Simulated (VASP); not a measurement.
# Shielding tensors and field gradients of Moissanite 6O SiC, part 2 of 6

Aim: NMR shielding tensors and field gradients of Moissanite 6O SiC. The cell has space group Cmc2_1. The start is a cell from a database of measured crystal structures.

VASP 6.6.1, plane waves and PAW; the level of theory is named at each step.

So far. Step 2 (Relaxation): At LDA, with these data sets, the largest force is down to 0.0087 eV/Å.

### Step 3. Ground state

Level of this step: LDA; plane waves and PAW (Si, C) (VASP).

The next steps need an insulator, so the gap is checked first.

INCAR

```
SYSTEM = SiC
PREC = Accurate
ENCUT = 520
EDIFF = 1E-07
NELM = 100
ISMEAR = 0
SIGMA = 0.01
LREAL = .FALSE.
ALGO = Normal
GGA = CA
NBANDS = 36
LORBIT = 11
LWAVE = .FALSE.
LCHARG = .FALSE.
KPAR = 4
```

POSCAR

```
SiC
1.0
    1.5389000000     -2.6675000000      0.0000000000
    1.5389000000      2.6675000000      0.0000000000
    0.0000000000      0.0000000000     15.1219000000
Si C
6 6
Direct
    0.1664130676      0.8335869324      0.8087554461
    0.8335869324      0.1664130676      0.3087554461
    0.5000832167      0.4999167833      0.9755273242
    0.4999167833      0.5000832167      0.4755273242
    0.8334902139      0.1665097861      0.6422655367
    0.1665097861      0.8334902139      0.1422655367
    0.1667386835      0.8332613165      0.6837935014
    0.8332613165      0.1667386835      0.1837935014
    0.8331914143      0.1668085857      0.5173407647
    0.1668085857      0.8331914143      0.0173407647
    0.4996764025      0.5003235975      0.8501774269
    0.5003235975      0.4996764025      0.3501774269
```

KPOINTS

```
Automatic mesh
0
Gamma
8 8 2
0 0 0
```

Potentials, in the order of the species: Si and C (PBE family, release 64).

Started as:

```bash
$ mpirun -np 4 vasp_std
```

What it wrote:

```text
[banner, memory and clock lines left out]
running    4 mpi-ranks, on    1 nodes
 distrk:  each k-point on    1 cores,    4 groups
 distr:  one band on    1 cores,    1 groups

 POSCAR found type information on POSCAR SiC
 POSCAR found :  2 types and      12 ions
 [... a notice as in an earlier step ...]

 LDA part: xc-table for (Slater(with rela. corr.)+CA(PZ))
 , standard interpolation
 POSCAR, INCAR and KPOINTS ok, starting setup
 FFT: planning ... GRIDC
 FFT: planning ... GRID_SOFT
 FFT: planning ... GRID
 WAVECAR not read
 entering main loop
       N       E                     dE             d eps       ncg     rms          rms(c)
DAV:   1     0.111154791158E+03    0.11115E+03   -0.21698E+04  3024   0.120E+03
DAV:   2    -0.992906726175E+02   -0.21045E+03   -0.19781E+03  3892   0.209E+02
DAV:   3    -0.110876243799E+03   -0.11586E+02   -0.11503E+02  3964   0.466E+01
DAV:   4    -0.111055705150E+03   -0.17946E+00   -0.17910E+00  3920   0.662E+00
DAV:   5    -0.111059668466E+03   -0.39633E-02   -0.39601E-02  3852   0.936E-01    0.202E+01
DAV:   6    -0.999886940302E+02    0.11071E+02   -0.33065E+01  3744   0.211E+01    0.848E+00
DAV:   7    -0.996417039820E+02    0.34699E+00   -0.30464E+00  4060   0.666E+00    0.379E+00
DAV:   8    -0.995376208670E+02    0.10408E+00   -0.20362E-01  3648   0.180E+00    0.120E+00
DAV:   9    -0.995219342844E+02    0.15687E-01   -0.28909E-02  3764   0.726E-01    0.168E-01
DAV:  10    -0.995220883625E+02   -0.15408E-03   -0.20761E-03  3708   0.198E-01    0.794E-02
DAV:  11    -0.995221012363E+02   -0.12874E-04   -0.55084E-05  3900   0.398E-02    0.322E-02
DAV:  12    -0.995220929639E+02    0.82724E-05   -0.11125E-05  3736   0.143E-02    0.128E-02
DAV:  13    -0.995220919602E+02    0.10037E-05   -0.48812E-06  3728   0.814E-03    0.174E-03
DAV:  14    -0.995220919437E+02    0.16530E-07   -0.24140E-07  2684   0.269E-03
   1 F= -.99522092E+02 E0= -.99522092E+02  d E =-.494947E-12
```

Wall time 21 s (4 MPI ranks of Intel Xeon 6975P-C (Granite Rapids), shared host); peak memory 1.1 GiB; 78 s of CPU time.

From OUTCAR (step 3):

```text
 Found     42 irreducible k-points:

   NELECT =      48.0000    total number of electrons

 E-fermi :   8.0089

 k-point     1 :       0.0000    0.0000    0.0000
  band No.  band energies     occupation
    ...
     20       7.6548      2.00000
     21       7.6601      2.00000
     22       7.9171      2.00000
     23       7.9605      2.00000
     24       7.9661      2.00000
     25      13.1190      0.00000
     26      13.2830      0.00000
     27      13.6924      0.00000
     28      14.2004      0.00000
     29      14.2941      0.00000
    ...

 k-point     2 :       0.1250    0.0000    0.0000
  band No.  band energies     occupation
    ...
     20       7.0720      2.00000
     21       7.3567      2.00000
     22       7.4053      2.00000
     23       7.7449      2.00000
     24       7.8361      2.00000
     25      13.1363      0.00000
     26      13.4582      0.00000
     27      13.5430      0.00000
     28      14.1511      0.00000
     29      14.3930      0.00000
    ...

  Total       -1.9569769     -2.1812261     -2.4147269      0.0000000      0.0000000      0.0000000
  in kB      -25.2548673    -28.1488124    -31.1621508      0.0000000      0.0000000      0.0000000
  external PRESSURE =     -28.1886102 kB  Pullay stress =       0.0000000 kB

 POSITION                                       TOTAL-FORCE (eV/Angst)
 -----------------------------------------------------------------------------------
      1.53890      1.77969     12.22992         0.000000     -0.004240     -0.000970
      1.53890     -1.77969      4.66897         0.000000      0.004240     -0.000970
      1.53890     -0.00044     14.75183         0.000000      0.005869     -0.002383
      1.53890      0.00044      7.19088         0.000000     -0.005869     -0.002383
      1.53890     -1.77917      9.71228         0.000000      0.006361      0.005806
      1.53890      1.77917      2.15133         0.000000     -0.006361      0.005806
      1.53890      1.77795     10.34026         0.000000      0.001995      0.002913
      1.53890     -1.77795      2.77931         0.000000     -0.001995      0.002913
      1.53890     -1.77758      7.82318         0.000000     -0.003517     -0.006091
      1.53890      1.77758      0.26223         0.000000      0.003517     -0.006091
      1.53890      0.00173     12.85630         0.000000     -0.004091      0.000725
      1.53890     -0.00173      5.29535         0.000000      0.004091      0.000725
 -----------------------------------------------------------------------------------
    total drift:                                0.000000     -0.000000     -0.000108

  FREE ENERGIE OF THE ION-ELECTRON SYSTEM (eV)
  ---------------------------------------------------
  free  energy   TOTEN  =       -99.5220919437 eV

  energy  without entropy=      -99.5220919437  energy(sigma->0) =      -99.52209194

 total charge
# of ion       s       p       d       tot
------------------------------------------
    1        0.707   0.972   0.000   1.679
    2        0.707   0.972   0.000   1.679
    3        0.707   0.973   0.000   1.680
    4        0.707   0.973   0.000   1.680
    5        0.707   0.975   0.000   1.682
    6        0.707   0.975   0.000   1.682
    7        0.821   1.709   0.000   2.531
    8        0.821   1.709   0.000   2.531
    9        0.821   1.708   0.000   2.530
   10        0.821   1.708   0.000   2.530
   11        0.822   1.709   0.000   2.531
   12        0.822   1.709   0.000   2.531
--------------------------------------------------
tot          9.170  16.094   0.000  25.264

[... 8 parts as in an earlier step ...]

[... 6 further parts left out ...]
```

The gap is read on the k-mesh alone, so it is an upper bound where the band edges lie off the mesh.

Numbers from this step:

- Fermi energy: 8.009 eV
- gap on the k-mesh: 1.962 eV
- least direct gap on the k-mesh: 3.082 eV

The cell has a gap of 1.96 eV on this mesh and a pressure of -2.8 GPa, which holds the misfit of the given cell and coordinates with this functional, and any error of cutoff, mesh and data sets.

(Part 2 of 6 ends here.)

[Lines on the potential files, build, host, timing and source positions are cut from VASP's logs without a mark.]

[Logs are printed without paths, hosts, clocks, repeated set-up lines and the standing remarks that a program may print on its own settings, such as how far it seeks lower states.]

[Hosts, paths, dates, database ids (printed as entryN), source tags and the programs' standing remarks are cut or masked in the printed files.]
